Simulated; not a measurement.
Level of theory: DFT PBE, scalar-relativistic, plane waves, PAW. All cells share a 420 eV cutoff and Γ-centred k meshes spaced at most about 0.3 Å⁻¹ (about 0.25 or finer for metals, 2π included). No spin polarisation in the final relaxations.

All energies are static (0 K, no zero-point motion). All come from trial cells, and lower structures may exist.

Task: Which of these relaxed structures of Li is the lowest in energy?
A.

```
Li
1.0
     0.00000    2.16112    2.16112
     2.16112    0.00000    2.16112
     2.16112    2.16112    0.00000
Li
1
Cartesian
  2.1611 2.1611 2.1611
```

B.

```
Li
1.0
     5.74933    0.00000    0.00000
    -2.87466    4.97906    0.00000
     0.00000    0.00000    5.67021
Li
8
Cartesian
  2.8900 0.0000 4.2527
  -1.4450 2.5028 4.2527
  1.4297 2.4763 4.2527
  2.8593 0.0000 1.4176
  -1.4297 2.4763 1.4176
  1.4450 2.5028 1.4176
  0.0000 0.0000 2.8351
  0.0000 0.0000 0.0000
```

Result: A. It has the fcc type, space group Fm-3m (No. 225); the next, B, with space group P6_3/mcm (No. 193), lies 29 meV/atom higher. Counting all near atoms (those within 1.25 times the shortest distance at each site; a plus sign parts nearer from farther groups; a slash parts the counts of unlike sites), the lowest has Li 12 and the next has Li 6+4/2+12.

Cells relaxed within their symmetry can be saddle points; a later kick test found a lower structure for Li P6_3/mcm. The part of the Crystallography Open Database at hand lists Li in space groups No. 166, 191, 194, 225, 229; sharing a group (Fm-3m) doesn't make a cell the listed structure. Some candidate types were left out of the draw beforehand, so a known form may be missing.

Time and hardware: of two of the runs behind this (PBE cell relaxation), the shorter needed 26 s of wall time and the longer 3.1 min, on one thread of Arm Neoverse V1 or Arm Neoverse V2. Launch command: `dft run input.yaml --threads 1 --pin off --max-ram 2560MiB --backend cpu --events-out ev --progress --plain --runs-dir out`. The hosts were shared, so the times are rough. The program was a development build.
